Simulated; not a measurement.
Theory: DFT PBE, scalar-relativistic, plane waves, PAW. All cells share a 420 eV cutoff and Γ-centred k meshes spaced about 0.3 Å⁻¹ or finer (0.25 for metals, 2π included). These runs have no spin polarisation.

These are static total energies at zero pressure.

Two forms of NiGe6Pd were relaxed alike.

A.

```yaml
crystal:
  lattice:
    - [3.94557, 0.00000, 0.00000]
    - [0.00000, 3.94557, 0.00000]
    - [0.00000, 0.00000, 9.47543]
  atoms:
    - { symbol: Ni, position: [0.50000, 0.50000, 0.00000] }
    - { symbol: Ge, position: [0.00000, 0.50000, 0.84165] }
    - { symbol: Ge, position: [0.50000, 0.00000, 0.84165] }
    - { symbol: Ge, position: [0.00000, 0.50000, 0.15835] }
    - { symbol: Ge, position: [0.50000, 0.00000, 0.15835] }
    - { symbol: Ge, position: [0.00000, 0.00000, 0.63667] }
    - { symbol: Ge, position: [0.00000, 0.00000, 0.36333] }
    - { symbol: Pd, position: [0.50000, 0.50000, 0.50000] }
```

B.

```yaml
crystal:
  lattice:
    - [0.00000, 4.09730, 4.09730]
    - [4.09730, 0.00000, 4.09730]
    - [4.09730, 4.09730, 0.00000]
  atoms:
    - { symbol: Ni, position: [0.00000, 0.00000, 0.00000] }
    - { symbol: Ge, position: [0.00000, 0.50000, 0.00000] }
    - { symbol: Ge, position: [0.00000, 0.50000, 0.50000] }
    - { symbol: Ge, position: [0.00000, 0.00000, 0.50000] }
    - { symbol: Ge, position: [0.50000, 0.00000, 0.50000] }
    - { symbol: Ge, position: [0.50000, 0.00000, 0.00000] }
    - { symbol: Ge, position: [0.50000, 0.50000, 0.00000] }
    - { symbol: Pd, position: [0.50000, 0.50000, 0.50000] }
```

Task: Which is lower in energy, and by how much?

Result: A is lower, by 15 meV/atom. A has space group P4/mmm (No. 123), 18.4 Å³/atom and no gap on its mesh; B has space group Fm-3m (No. 225), 17.2 Å³/atom and no gap. Counting Ge atoms around Ni and Pd (those within 1.25 times the shortest such distance or 1.15 times the sum of covalent radii; a plus sign parts nearer from farther groups; the shortest distance is added where it is long for a bond), A has Ni 8, Pd 8+8 from 3.1 Å and B has Ni 12 from 2.9 Å, Pd 12. A holds Ge–Ge pairs (shortest 2.59 Å); in B the shortest Ge–Ge distance is 2.90 Å, near bonding range too. The lower one is the more open, so pressure narrows the difference. Even the lower one lies +0.17 eV/atom against the reference forms of the elements (uncorrected), so neither is stable at this level. Both come from trial cells of a structure search, whose lowest cell (P-6m2, 19.3 Å³/atom) lies 245 meV/atom below the lower of the two.

The k mesh leaves some 4 meV/atom of noise in the energy of each metallic cell. Trial moments fell under 0.15 μB along the way in P4/mmm and Fm-3m; another start might hold them. Cells relaxed within their symmetry can be saddle points. Some candidate types were left out of the draw beforehand, so a known form may be missing.

Cost: 5 of the runs behind this (PBE cell relaxation; inputs of 8 atoms) took 65 s to 5.2 min of wall time each (median 2.8 min), on one thread of Intel Xeon at 2.7 GHz. Launch command: `dft run input.yaml --threads 1 --pin off --max-ram 2560MiB --backend cpu --events-out ev --progress --plain --runs-dir out`. The hosts were shared, and the program was a development build.
